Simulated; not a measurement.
input.yaml

```yaml
crystal:
  lattice:
    - [2.2856161346, 0.0, 0.0]
    - [-1.1428080673, 1.9794016358, 0.0]
    - [0.0, 0.0, 3.5871258647]
  atoms:
    - { symbol: Be, position: [0.3333333333, 0.6666666667, 0.25] }
    - { symbol: Be, position: [0.6666666667, 0.3333333333, 0.75] }
hamiltonian:
  xc: rpbe
  pseudopotentials:
    kind: paw_fr
    paw:
      Be: "pseudopotentials/Be.paw"
basis:
  ecutwfc: 420
  fft_grid_basis: typed
kpoints:
  mp_grid: { grid: [16, 16, 9], shift: [0, 0, 0] }
magnetization:
  noncollinear: true
  spin_orbit: true
scf:
  occupations: { method: fermi_dirac, width: 0.1 }
```

Output

```
Engine: dft, aarch64-unknown-linux-gnu
Pseudopotentials: kind: paw_fr
Pseudopotential: Be, paw_fr, valence charge 2, recommended cutoff 420 eV (normal) 
Functional definition: RPBE
  parameter kappa = 0.804
  parameter beta = 0.06672455060314922
  exchange = rpbe_x(kappa = kappa, mu = beta*pi^2/3)
  correlation = pbe_c(beta = beta)
non-collinear run that drives no moment, with spin-orbit: no starting moment large enough to seed its density (crystal.atoms[].spin), no starting occupations that ask for one, no magnetisation constraint and no magnetic field, so the semilocal B_xc is pinned to zero
Crystal: 2 atoms, lattice volume = 16.229 Å³
Basis set: ecut = 420 eV, 311 PW (Γ)
Bands: 12, of which v1, the nominal top of the filled ones, is band 4 counted from 1 (3 counted from 0)
Symmetry: 24 space group operations + 24 with time reversal
Magnetic group: BNS 194.264 (UNI 1494), of the structure as read, at distance tolerance 2.5e-5 Å
k-points: 150 of 2304
Projection manifold: j_resolved (fully-relativistic pseudo-atomic orbitals)
Non-local potential: Be, projectors of the file, l = 0: 2, l = 1: 4, l = 2: 2
PAW form: soft (Blöchl's): semilocal exchange-correlation on the pseudo side does not see the compensation charge
PAW frozen core: Be, regenerated for the run's functional, and the local potential with it (the file was generated under x = pbe(κ = 0.804, μ = 0.2195149727645171), c = pbe(β = 0.06672455060314922))
PAW one-centre angular grid: Be, 110 points (default); XC on 64 Gauss nodes
Initial density: superposition of atomic densities (chi_scale 0.1, normalization cell)
Initial wavefunctions: pseudopotential atomic-orbital guess
Functional: x = rpbe, c = pbe(β = 0.06672455060314922)
SCF iter   1: F=—  HF=-187.425351 eV  |F-HF|=—  |Δ(HF+E_count)|=         —  Δρ=1.39e-2  dr2=2.34e-2  dr2_m=0.00e0 (ungated)  ethr=3.10e-3  |M|=0.00e0 ∫|m|=0.00e0 μB  |m|>n=0.0e0 m-floor=0.0e0 τ_xc=0.0e0  β_m=0.30  ⟨swp⟩=4.6  Hψ=5061  notcnv=0  defer=24
SCF iter   2: F=—  HF=-187.391944 eV  |F-HF|=—  |Δ(HF+E_count)|=   3.34e-2  Δρ=1.07e-2  dr2=1.40e-2  dr2_m=0.00e0 (ungated)  ethr=5.85e-4  |M|=0.00e0 ∫|m|=0.00e0 μB  |m|>n=0.0e0 m-floor=0.0e0 τ_xc=0.0e0  β_m=0.65  ⟨swp⟩=1.0  Hψ=1500  notcnv=0  defer=92
SCF iter   3: F=—  HF=-187.368114 eV  |F-HF|=—  |Δ(HF+E_count)|=   2.38e-2  Δρ=8.39e-4  dr2=9.57e-5  dr2_m=0.00e0 (ungated)  ethr=3.50e-4  |M|=0.00e0 ∫|m|=0.00e0 μB  |m|>n=0.0e0 m-floor=0.0e0 τ_xc=0.0e0  β_m=0.75  ⟨swp⟩=1.3  Hψ=774  notcnv=0  defer=92
SCF iter   4: F=—  HF=-187.368072 eV  |F-HF|=—  |Δ(HF+E_count)|=   4.18e-5  Δρ=9.32e-5  dr2=1.06e-6  dr2_m=0.00e0 (ungated)  ethr=2.39e-6  |M|=0.00e0 ∫|m|=0.00e0 μB  |m|>n=0.0e0 m-floor=0.0e0 τ_xc=0.0e0  β_m=0.78  ⟨swp⟩=1.0  Hψ=732  notcnv=0  defer=92
SCF iter   5: F=-187.368071 eV  HF=-187.368071 eV  |F-HF|=1.70e-8  |Δ(HF+E_count)|=   7.58e-7  Δρ=1.50e-5  dr2=2.72e-8  dr2_m=0.00e0 (ungated)  ethr=2.50e-9  |M|=0.00e0 ∫|m|=0.00e0 μB  |m|>n=0.0e0 m-floor=0.0e0 τ_xc=0.0e0  ⟨swp⟩=2.0  Hψ=1517  notcnv=0
SCF 1 converged in 5 iterations: F = -187.368071 eV  dr2 = 2.72e-8
SCF converged after 5 iterations
Magnetization: |M| = 0.0000 μB,  M = (+0.0000, +0.0000, +0.0000) μB
Absolute magnetization: 0.0000 μB (∫|m|)
  site 0: m = (+0.0000, +0.0000, +0.0000) μB, |m| = 0.0000 μB  (R = 0.92 Å)
  site 1: m = (+0.0000, +0.0000, +0.0000) μB, |m| = 0.0000 μB  (R = 0.92 Å)
Free energy (F): -187.368071 eV
Harris-Foulkes:  -187.368071 eV  (|F-HF|=1.70e-8)
Internal energy: -187.364978 eV  (E = F + TS)
E sigma→0 (E₀):  -187.366525 eV
Entropy (-TS):   -0.003094 eV (-1.547 meV/atom)
Fermi energy:    7.964487 eV
--- Per-component energies (eV) ---
  E_band       = 11.958478
  E_kinetic    = 41.228690
  E_local      = 5.913190  (includes V_loc(G=0)·N_el)
  E_nonlocal   = 8.454574
  E_hartree    = 0.084046
  E_xc         = -39.402375
  E_vxc        = -41.269190  (∫ρ·V_xc dr)
  E_paw        = -120.864504  (= ΣΔE_a)
  E_vpaw       = -2.536975  (= ΣTr[D̂ρ^β])
  E_aug_tail   = -0.000001  (compensation charges beyond the density's cutoff)
  E_ewald      = -82.765663
  E_core_change = -0.012933  (= ΣΔE_core)
  E_smearing   = -0.003094  (= −TS)
  E_closure    = 0.000000  (closes the sum)
  Σ components = -187.368071   (vs F -187.368071, Δ=0.00e0)
```

A run of the calculation behind this (2 atoms in its input) took 1.3 s (wall time) on 4 threads (processor not recorded). The program was a development build.
